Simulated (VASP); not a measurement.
SnS:

```
CELL_PARAMETERS angstrom
3.66318 0.00000 0.00000
0.00000 3.66318 0.00000
0.00000 0.00000 3.66318
ATOMIC_POSITIONS crystal
Sn 0.00000 0.00000 0.00000
S 0.50000 0.50000 0.50000
```

The cell was built by a generator and needn't be a form met in nature.

```yaml
Program: VASP 6.6.1
Task: relaxation of cell and atoms
Functional: PBEsol
Dispersion: rVV10
Potentials_or_basis: VASP PAW PBE potentials, release 64 (Sn_d, S)
Cutoff: 600 eV
k_mesh: 7 × 7 × 7
Occupations: fermi-dirac, width 0.05 eV
Spin: no spin polarisation
```

At the start: pressure -8.0 GPa; volume 24.58 Å³/atom.

Where does the relaxation end?

Over 17 steps the energy falls by 97.4 meV/atom and the volume is 21.09 Å³/atom (-14.2 %); space group Pm-3m (No. 221, to 0.05 Å).

Step by step:
| step | energy change (eV) | largest force (eV/Å) | pressure (GPa) | volume (Å³) |
| --- | --- | --- | --- | --- |
| 1 | 0.0000 | 0.0000 | -7.99 | 49.16 |
| 2 | -0.1878 | 0.0000 | 1.89 | 40.94 |
| 3 | -0.1947 | 0.0000 | 0.18 | 42.07 |
| 4 | -0.1947 | 0.0000 | -0.10 | 42.21 |
| 5 | -0.1947 | 0.0000 | -0.11 | 42.21 |
| 6 | -0.1947 | 0.0000 | -0.13 | 42.20 |
| 7 | -0.1947 | 0.0000 | -0.10 | 42.20 |
| 8 | -0.1947 | 0.0000 | -0.10 | 42.20 |
| 9 | -0.1947 | 0.0000 | -0.10 | 42.20 |
| 10 | -0.1947 | 0.0000 | -0.10 | 42.20 |
| 11 | -0.1947 | 0.0000 | -0.10 | 42.20 |
| 12 | -0.1947 | 0.0000 | -0.10 | 42.20 |
| 13 | -0.1947 | 0.0000 | -0.11 | 42.20 |
| 14 | -0.1947 | 0.0000 | -0.12 | 42.20 |
| 15 | -0.1947 | 0.0000 | -0.08 | 42.20 |
| 16 | -0.1947 | 0.0000 | -0.06 | 42.19 |
| 17 | -0.1947 | 0.0000 | -0.02 | 42.17 |

Final structure:
```yaml
crystal:
  lattice:
    - [3.48075, 0.00000, 0.00000]
    - [0.00000, 3.48075, 0.00000]
    - [0.00000, 0.00000, 3.48075]
  atoms:
    - { symbol: Sn, position: [0.00000, 0.00000, 0.00000] }
    - { symbol: S, position: [0.50000, 0.50000, 0.50000] }
```

Caveat: the PAW data sets were made with another functional, which shifts forces and pressure a little; pairwise dispersion overbinds metals, which lowers pressure and volume.

Timing: the VASP run behind this (2 atoms in its input) needed 7.2 min of wall time on one MPI rank of Intel Xeon Platinum 8259CL (Skylake/Cascade Lake). The command was `mpirun -np 1 vasp_std > vasp.out`. The host was shared, so the time is rough.
